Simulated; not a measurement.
Here is an unrelaxed guess for MgAu.

```xyz
2
Lattice="2.9508 0.0000 0.0000 -1.4754 2.5555 0.0000 0.0000 0.0000 9.6374" Properties=species:S:1:pos:R:3 pbc="T T T"
Mg    0.0000    0.0000    0.0000
Au    0.0000    0.0000    4.8187
```

Method: DFT PBE, scalar-relativistic, plane waves, PAW. Plane waves to 420 eV, a k mesh through Γ of 6×6×2 on the computed 2-atom cell and Gaussian smearing (0.10 eV); no spin polarisation.

Formation energies are uncorrected and refer to the elements' standard structures at the same level.

Question: Estimate its pressure, forces and energy as it stands.

Answer: The pressure is -3.1 GPa (the mean over three directions, positive in compression), the largest force is 0.00 eV/Å (symmetry fixes the atoms), and the energy is +0.42 eV/atom against the elements. The shortest distance is 2.95 Å.

Question: Is it a good guess?

Answer: A rough one: relaxing gains about 0.40 eV/atom (the start's value is from the coarse mesh, so the gain is rough) in 18 ionic steps and ends at +0.03 eV/atom on the finer mesh. The symmetry stays P6/mmm (No. 191). The volume per atom shrinks by 43.0 %, from 36.3 to 20.7 Å³. The shortest distance goes from 2.95 Å (Au–Au and Mg–Mg) to 2.77 Å (Mg–Au). The ratio c/a of the conventional cell changes by a factor of 0.58. Conventional cell: a = 2.939 Å, c = 5.541 Å. Mg is surrounded by 2 Au at 2.77 Å and 6 Mg at 2.94 Å; Au is surrounded by 2 Mg at 2.77 Å and 6 Au at 2.94 Å.

The last run used a 24×24×10 mesh (in the run's order of axes) for its 2-atom cell and Gaussian smearing of 0.10 eV. The k mesh leaves some 4 meV/atom of noise in the energy of each metallic cell. Spin–orbit coupling, which can matter for Au, is left out. The relaxation can't lower the symmetry of the start, and the grade says only how near the guess is to its own end. Symmetry constrained the relaxation, so the result can be a saddle point.

Wall times with 2 atoms in the input, where recorded: PBE single point, 1.3 s; PBE cell relaxation (2 runs), 71 s to 4.2 min each. They ran on one thread of Arm Neoverse V1. Launch command: `dft run input.yaml --threads 1 --pin off --max-ram 2048MiB --backend cpu --events-out ev --progress --plain --runs-dir out`. Each time covers all that its run computed. The hosts were shared, and the program was a development build.
